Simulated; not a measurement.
Method: DFT PBE, scalar-relativistic, plane waves, PAW. All cells share a 420 eV cutoff and Γ-centred k meshes spaced about 0.3 Å⁻¹ or finer (0.25 for metals, 2π included). No spin polarisation.

All energies are static (0 K, no zero-point motion).

Compare these two cells of La2N3O, each relaxed at this level.

A.

```yaml
crystal:
  lattice:
    - [4.08887, 0.00000, 0.00000]
    - [-0.00082, 4.44558, 0.00000]
    - [-1.42083, -2.14238, 6.89919]
  atoms:
    - { symbol: La, position: [0.97299, 0.13550, 0.83964] }
    - { symbol: La, position: [0.35909, 0.48491, 0.52829] }
    - { symbol: N, position: [0.53654, 0.28758, 0.13655] }
    - { symbol: N, position: [0.79638, 0.34175, 0.24289] }
    - { symbol: N, position: [0.40415, 0.04670, 0.65578] }
    - { symbol: O, position: [0.93085, 0.57856, 0.72186] }
```

B.

```yaml
crystal:
  lattice:
    - [-2.05333, 2.05333, 7.45539]
    - [2.05333, -2.05333, 7.45539]
    - [2.05333, 2.05333, -7.45539]
  atoms:
    - { symbol: La, position: [0.32650, 0.32650, 0.00000] }
    - { symbol: La, position: [0.67349, 0.67349, 0.00000] }
    - { symbol: N, position: [0.03934, 0.03934, 0.00000] }
    - { symbol: N, position: [0.96066, 0.96066, 0.00000] }
    - { symbol: N, position: [0.75000, 0.25000, 0.50000] }
    - { symbol: O, position: [0.25000, 0.75000, 0.50000] }
```

Task: Which is lower in energy, and by how much?

Result: A is lower, by 121 meV/atom. A has space group P1 (No. 1), 20.9 Å³/atom and no gap on its mesh; B has space group I-4m2 (No. 119), 21.0 Å³/atom and no gap. Counting N or O atoms around La (for each partner element, those within 1.25 times its shortest distance or 1.15 times the sum of covalent radii, where it is the nearest in units of that sum or under 1.3; a plus sign parts groups by distance over the sum of covalent radii; a slash parts the counts of unlike sites), A has La 4+3/7 and B has La 4. A and B both hold N–N pairs. Both come from trial cells of a structure search.

In P1, I-4m2 an odd number of electrons in the primitive cell allows no gap without spin; a larger cell or a magnetic state could open one. A magnetic state wasn't ruled out in cells without spin, among them I-4m2. With atoms moved at random, A came back. B had no clear such test and can be a saddle point.

Wall-clock times, where recorded: PBE phonon run, 9.7 min on 3 threads; PBE cell relaxation (2 runs, 6 atoms), 8.3 to 16 min each on one thread. They ran on Arm Neoverse V1. Launch command of the longest: `dft run input.yaml --threads 1 --pin off --max-ram 2560MiB --backend cpu --events-out ev --progress --plain --runs-dir out`. Each time covers all that its run computed. The hosts were shared, and the program was a development build.
